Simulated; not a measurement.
MgSi₄N₂ under compression: one row to predict

It was reached by relaxing an invented guess, and it needn't be the stable form of this composition.

The calculation used DFT PBE, scalar-relativistic, plane waves, PAW. Plane waves to 420 eV, a 10×10×10 mesh through Γ for the 7-atom cell and 0.10 eV Gaussian smearing; no spin polarisation.

```cif
data_structure
_symmetry_space_group_name_H-M 'Immm'
_symmetry_Int_Tables_number 71
_cell_length_a 3.5619
_cell_length_b 6.5959
_cell_length_c 8.9900
_cell_angle_alpha 90.000
_cell_angle_beta 90.000
_cell_angle_gamma 90.000
_cell_volume 211.21
loop_
_atom_site_label
_atom_site_type_symbol
_atom_site_symmetry_multiplicity
_atom_site_Wyckoff_symbol
_atom_site_fract_x
_atom_site_fract_y
_atom_site_fract_z
_atom_site_occupancy
Mg1 Mg 2 a 0.00000 0.00000 0.00000 1
Si1 Si 8 l 0.50000 0.31721 0.17817 1
N1 N 4 h 0.50000 0.78869 0.00000 1
```

The cell was set to several volumes, with shape and atoms relaxed at each where symmetry leaves them free. Pressure is positive in compression, and energies count from the lowest row. No row has a gap on its mesh.

```tsv
row	V (Å³/atom)	P (GPa)	ΔE (meV/atom)
1	13.276	16.64	85.1
2	13.729	?	?
3	14.181	7.13	19.2
4	14.634	3.31	4.6
5	15.086	-0.01	0.0
6	15.539	-2.85	4.1
7	15.992	-5.26	15.7
8	16.595	-7.90	40.6
```

**Question.** Find B = −V·ΔP/ΔV from rows 4 and 6 and from rows 1 and 3, and from the two its slope B′ and its value B0 at zero pressure.

**Answer.** Rows 4 and 6 give −(14.634 + 15.539)/2 × (-2.85 − (3.31))/(15.539 − 14.634) = 102.7 GPa at a mean pressure of 0.23 GPa. Rows 1 and 3 give −(13.276 + 14.181)/2 × (7.13 − (16.64))/(14.181 − 13.276) = 144.3 GPa at a mean pressure of 11.88 GPa. So B′ = (144.3 − 102.7)/(11.88 − (0.23)) = 3.57 and B0 = 102.7 − 3.57 × (0.23) = 101.9 GPa. A third-order Birch–Murnaghan fit to all the energies gives B0 = 101.3 GPa and B′ = 4.0.

**Question.** Estimate the pressure and energy of row 2.

**Answer.** From row 5, V0 = 15.086 × (1 + (-0.01)/101.9) = 15.085 Å³/atom. Murnaghan's form P = (B0/B′)·[(V0/V)^B′ − 1] gives (101.9/3.57) × [(15.085/13.729)^3.57 − 1] = 11.41 GPa; the computed pressure is 11.53 GPa, so the estimate is off by -0.12 GPa. The work of compression from row 3, with the mean of the two pressures, gives ΔE = 19.2 + (11.41 + 7.13)/2 × (14.181 − 13.729)/160.2 × 1000 = 45.4 meV/atom (1 eV/Å³ = 160.2 GPa); the computed value is 45.4 meV/atom.

All volumes keep the k mesh of the relaxed cell. A later test with randomly moved atoms came back to the same energy, though modes that don't fit the test's cell weren't probed.

Wall time of the runs with 7 atoms in the input, where recorded: PBE cell relaxation (2 runs), 55 s to 2.4 min each; PBE fixed-volume relaxation (7 runs), 2.3 to 3.1 min each. They ran on one thread of Arm Neoverse V1. Launch command: `dft run input.yaml --threads 1 --pin off --max-ram 2560MiB --backend cpu --events-out ev --progress --plain --runs-dir out`. Each time covers all that its run computed. The hosts were shared, so the times are rough. The program was a development build.
